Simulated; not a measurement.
# LuH2 (fluorite structure)

Computed with an electronic-structure code (plane waves, PAW, 420 eV cutoff): PBE, scalar-relativistic, no spin polarisation, Γ-centred 12×12×12 mesh, 0.05 eV Gaussian smearing; PAW files: the program's generated set soft_2.

```
Lu H
1.0
     0.00000    2.50975    2.50975
     2.50975    0.00000    2.50975
     2.50975    2.50975    0.00000
Lu H
1 2
Direct
  0.00000 0.00000 0.00000
  0.25000 0.25000 0.25000
  0.75000 0.75000 0.75000
```

The start was a prototype's sites filled with these elements; the Crystallography Open Database holds the compound in this structure.

The cell has space group Fm-3m (read at 0.01 Å). In it the stress is 0.00, 0.00, 0.00, 0.00, 0.00, 0.00 GPa and the largest force component 0.000 eV/Å. Each change below starts from this cell, without further relaxation. Stress is in GPa, positive in compression, in the order xx, yy, zz, yz, xz, xy; energies are counted from the cell above and are free energies with the smearing's entropy, which match forces and stress in a metal.

Task: One atom was moved along a Cartesian axis, and these forces appeared. Which atom, and about how far?
```tsv
atom	Fx (eV/Å)	Fy	Fz
Lu1	0.066	0.000	0.000
H2	-0.084	0.000	0.000
H3	0.018	0.000	0.000
```

Result: Atom 2 (H) is moved by 0.02 Å along x; the energy changes by 0.8 meV per cell.

Task: What happens when atom 3 (H) is moved by 0.02 Å along z?

Result: The energy changes by 0.8 meV per cell, and the force on it along the shift is -0.084 eV/Å (−F/u = 4.21 eV/Å²). Stress: 0.01, 0.01, 0.00, 0.00, 0.00, 0.35.
```tsv
atom	Fx (eV/Å)	Fy	Fz
Lu1	0.000	0.000	0.066
H2	0.000	0.000	0.018
H3	0.000	0.000	-0.084
```

Task: What stress follows from an engineering strain of 2 % in yz, atoms carried along?

Result: 0.05, 0.05, 0.05, -1.98, 0.00, 0.00 GPa; the energy changes by 3.9 meV per cell.
```tsv
atom	Fx (eV/Å)	Fy	Fz
Lu1	0.000	0.000	0.000
H2	-0.069	0.000	0.000
H3	0.069	0.000	0.000
```
The change of the stress over the strain gives a clamped-atom stiffness of about 99 GPa for this component.
In a harmonic crystal the energy would rise by V(½Cε² − σ₀ε), with σ₀ the stress of the unstrained cell, = 3.9 meV, which matches.

Task: What stress follows from an engineering strain of -1 % in zz, atoms carried along?

Result: 0.67, 0.67, 1.46, 0.00, 0.00, 0.00 GPa; the energy changes by 1.4 meV per cell.
The change of the stress over the strain gives a clamped-atom stiffness of about 146 GPa for this component, a secant value that lies under the elastic constant in tension and over it in compression, by several per cent for each per cent of strain.
In a harmonic crystal the energy would rise by V(½Cε² − σ₀ε), with σ₀ the stress of the unstrained cell, = 1.4 meV, which matches.

Task: All atoms and the cell are disturbed at random:
```
CELL_PARAMETERS angstrom
0.00743 2.54565 2.55940
2.43921 0.03255 2.53428
2.46520 2.54652 0.00656
ATOMIC_POSITIONS crystal
Lu 0.00742 0.98008 0.01931
H 0.24275 0.26992 0.23463
H 0.74983 0.75000 0.74605
```
Give the energy change, the stress and the forces.

Result: 64.7 meV per cell; stress 2.98, 0.06, -0.23, -2.28, 1.73, -2.08 GPa.
| atom | Fx (eV/Å) | Fy | Fz |
| --- | --- | --- | --- |
| Lu1 | 0.124 | -0.714 | 0.392 |
| H2 | -0.228 | 0.517 | -0.344 |
| H3 | 0.104 | 0.197 | -0.048 |

Task: All atoms and the cell are disturbed at random:
```
CELL_PARAMETERS angstrom
0.04254 2.45277 2.53488
2.52289 0.00119 2.57623
2.53735 2.50858 -0.01327
ATOMIC_POSITIONS crystal
Lu 0.00390 0.99716 0.99287
H 0.25265 0.25065 0.25413
H 0.74345 0.75219 0.75301
```
Give the energy change, the stress and the forces.

Result: 25.2 meV per cell; stress -0.18, 0.75, -2.10, 2.25, -1.66, -2.60 GPa.
```tsv
atom	Fx (eV/Å)	Fy	Fz
Lu1	0.237	0.047	-0.042
H2	-0.035	-0.138	-0.107
H3	-0.202	0.091	0.149
```

Scalar-relativistic only: spin–orbit splittings of the heavy atoms' levels are missing. The cell is a metal with an odd number of electrons, and spin polarisation wasn't tried.

Run times: 7 timed runs behind this (PBE single point; inputs of 3 atoms) took 2.6 to 26 s of wall time each (median 11 s), on 2 threads of Arm Neoverse V2. Launch command: `dft run input.yaml --threads 2 --pin off --max-ram 2662MiB --backend cpu --events-out ev --progress --plain --runs-dir out`. The hosts were shared with other jobs. The program was a development build.
